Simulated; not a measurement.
## SrSi under several functionals and dispersion corrections (calculated)

Starting cell:

```
Sr Si
1.0
     2.38953   -5.69432    0.00000
     2.38953    5.69432    0.00000
     0.00000    0.00000    4.06205
Sr Si
2 2
Direct
  0.86048 0.13952 0.25000
  0.13952 0.86048 0.75000
  0.56331 0.43669 0.25000
  0.43669 0.56331 0.75000
```

Plane waves and PAW, scalar-relativistic (no spin–orbit coupling), 6×6×6 k-mesh. No spin polarisation. In the setting of the table the starting cell (space group Cmcm) has 6.175 × 6.175 × 4.062 Å, angles 90.0 / 90.0 / 134.5°. Each functional was followed to zero pressure with shape and atoms relaxed, then fitted over four more volumes within ±4 % of it.

Problem. What cell, stiffness and gap does each give?

Solution. 
```json
{"functional": "PBE + D3(BJ)", "V0 (Å³/atom)": "26.66", "cell": "6.088 × 6.088 × 4.013 Å, angles 90.0 / 90.0 / 134.2°", "B0 (GPa)": "47", "B′ from the pressures": "4.4", "gap on the mesh": "zero (metallic on this mesh)", "cutoff (eV)": "420"}
{"functional": "rPW86-PBE + rVV10", "V0 (Å³/atom)": "27.76", "cell": "6.155 × 6.155 × 4.074 Å, angles 90.0 / 90.0 / 134.0°", "B0 (GPa)": "44", "B′ from the pressures": "4.5", "gap on the mesh": "zero (metallic on this mesh)", "cutoff (eV)": "420"}
{"functional": "r2SCAN + rVV10", "V0 (Å³/atom)": "27.39", "cell": "6.128 × 6.128 × 4.057 Å, angles 90.0 / 90.0 / 134.0°", "B0 (GPa)": "48", "B′ from the pressures": "4.5", "gap on the mesh": "zero (metallic on this mesh)", "cutoff (eV)": "500"}
{"functional": "PBE + D4", "V0 (Å³/atom)": "27.01", "cell": "6.119 × 6.119 × 4.031 Å, angles 90.0 / 90.0 / 134.3°", "B0 (GPa)": "46", "B′ from the pressures": "4.5", "gap on the mesh": "zero (metallic on this mesh)", "cutoff (eV)": "420"}
{"functional": "r2SCAN + D4", "V0 (Å³/atom)": "27.45", "cell": "6.136 × 6.136 × 4.059 Å, angles 90.0 / 90.0 / 134.1°", "B0 (GPa)": "47", "B′ from the pressures": "4.4", "gap on the mesh": "zero (metallic on this mesh)", "cutoff (eV)": "500"}
```

The volumes span 4.1 %, from PBE + D3(BJ) to rPW86-PBE + rVV10. The stiffness doesn't follow the volume steadily: stiffest r2SCAN + rVV10 (48 GPa at 27.39 Å³/atom), softest rPW86-PBE + rVV10 (44 GPa at 27.76 Å³/atom), yet r2SCAN + rVV10 is stiffer than PBE + D4 in a larger cell (48 against 46 GPa). Pairwise dispersion terms leave out the screening by a metal's electrons, and so tend to pull metals in too far.

Points behind the fit for PBE + D3(BJ):

```tsv
V (Å³/atom)	E − Emin (meV/atom)	P (GPa)
25.574	7.01	2.15
26.107	1.75	1.03
26.640	0.00	0.03
27.173	1.40	-0.87
27.705	5.63	-1.67
```

Timing: 29 of the runs behind this (inputs of 4 atoms) took 3.4 to 23 s of wall time each (median 7.3 s), on 4 threads of Arm Neoverse V2. Launch command: `dft run input.yaml --threads 4 --pin off --max-ram 8192MiB --backend cpu --events-out ev --progress --plain --runs-dir out`. The hosts were shared, and the program was a development build.
